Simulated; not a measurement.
This guess for Ga5BAs6 is about to be relaxed.

```cif
data_structure
_symmetry_space_group_name_H-M 'P 1'
_symmetry_Int_Tables_number 1
_cell_length_a 3.8583
_cell_length_b 3.8583
_cell_length_c 16.3694
_cell_angle_alpha 90.000
_cell_angle_beta 90.000
_cell_angle_gamma 90.000
_cell_volume 243.69
loop_
_atom_site_label
_atom_site_type_symbol
_atom_site_fract_x
_atom_site_fract_y
_atom_site_fract_z
_atom_site_occupancy
Ga1 Ga 0.00000 0.00000 0.83333 1
Ga2 Ga 0.50000 0.50000 0.00000 1
Ga3 Ga 0.00000 0.00000 0.16667 1
Ga4 Ga 0.50000 0.50000 0.33333 1
Ga5 Ga 0.50000 0.50000 0.66667 1
B1 B 0.00000 0.00000 0.50000 1
As1 As 0.50000 0.00000 0.08333 1
As2 As 0.00000 0.50000 0.25000 1
As3 As 0.50000 0.00000 0.41667 1
As4 As 0.00000 0.50000 0.58333 1
As5 As 0.50000 0.00000 0.75000 1
As6 As 0.00000 0.50000 0.91667 1
```

Theory: DFT PBE, scalar-relativistic, plane waves, PAW. Cutoff 420 eV, Gaussian smearing, Γ-centred meshes. Cell and atoms relax first on a coarse mesh and then on a converged one. In between, the cell is made exact in the group found at 0.06 Å. The steps can't lower the symmetry of their start. No spin polarisation.

A guess keeps its type if space group and coordination stay and the shape of the cell changes little (axis ratios within about 15 %, angles within 6°); the volume may change.

Problem. Does it keep its structure type, or change into something else?

Solution. It keeps its type. The symmetry stays P-4m2 (No. 115). The volume per atom grows by 7.8 %, from 20.3 to 21.9 Å³. The shortest distance goes from 2.36 Å (B–As and Ga–As) to 2.26 Å (B–As). The ratio c/a of the conventional cell changes by a factor of 1.02. Counting neighbours within 15 % of an atom's shortest distance, the start has As 4, B 4, Ga 4 and the end As 4, B 4, Ga 4.

The last run used a 10×10×2 mesh (in the run's order of axes) for its 12-atom cell and Gaussian smearing of 0.01 eV. Symmetry constrained the relaxation, so the result can be a saddle point.

Wall time of the runs with 12 atoms in the input, where recorded: PBE single point, 19 s; PBE cell relaxation (2 runs), 1.9 to 13 min each. They ran on one thread of Intel Xeon at 2.5 GHz (Skylake/Cascade Lake). Launch command: `dft run input.yaml --threads 1 --pin off --max-ram 2560MiB --backend cpu --events-out ev --progress --plain --runs-dir out`. Each time covers all that its run computed. The hosts were shared with other jobs. The program was a development build.
